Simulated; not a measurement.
**Relaxing TaO**

Computed with an electronic-structure code, DFT PBE, scalar-relativistic, plane waves, PAW. Cutoff 420 eV, Γ-centred k mesh, Gaussian smearing, no spin polarisation in the final step.

The start puts TaO on the MnP structure type (Pnma, No. 62), with Ta in place of Mn, O in place of P, at a guessed volume.

```yaml
crystal:
  lattice:
    - [4.95010, 0.00000, 0.00000]
    - [0.00000, 2.98606, 0.00000]
    - [0.00000, 0.00000, 5.56745]
  atoms:
    - { symbol: Ta, position: [0.99500, 0.75000, 0.20000] }
    - { symbol: Ta, position: [0.00500, 0.25000, 0.80000] }
    - { symbol: Ta, position: [0.50500, 0.25000, 0.70000] }
    - { symbol: Ta, position: [0.49500, 0.75000, 0.30000] }
    - { symbol: O, position: [0.81000, 0.75000, 0.57000] }
    - { symbol: O, position: [0.19000, 0.25000, 0.43000] }
    - { symbol: O, position: [0.69000, 0.25000, 0.07000] }
    - { symbol: O, position: [0.31000, 0.75000, 0.93000] }
```

Cell and atoms relax at zero pressure; the relaxation can't lower the symmetry of the start. After a coarse first stage the cell is made exact in the group found at 0.06 Å.

The zero of energy is the elements' standard structures at the same level (O₂ as a molecule); no fitted shifts are applied.

Describe the relaxed structure.

It ends in P6_3/mmc (No. 194). Conventional cell: a = 2.828 Å, c = 6.462 Å. Ta has 6 O at 2.30 Å; around O lie 6 Ta at 2.30 Å and 6 O at 2.83 Å.

Space group P6_3/mmc (No. 194). a = 2.828 Å, b = 2.828 Å, c = 6.462 Å, α = 90.00°, β = 90.00°, γ = 120.00°
```
atom site symmetry x y z
  Ta    2a      -3m.  0.0000  0.0000  0.5000
   O    2c      -6m2  0.3333  0.6667  0.2500
```

What are its volume, energy, density and gap?

The volume per atom is 11.19 Å³ and the density is 14.62 g/cm³. The energy over the elements is -1.35 eV/atom and the gap on the 18×18×8 mesh is 0 eV (a metal).

The final run used a 18×18×8 mesh on its 4-atom cell and 0.10 eV smearing. The k mesh leaves about 4 meV/atom of noise in metals. Spin–orbit coupling is left out. Symmetry constrained the relaxation, so the result can be a saddle point.

Cost: 3 runs of about 2.9 core-minutes in all, on Intel Xeon 6975P-C (Granite Rapids) (shared hosts).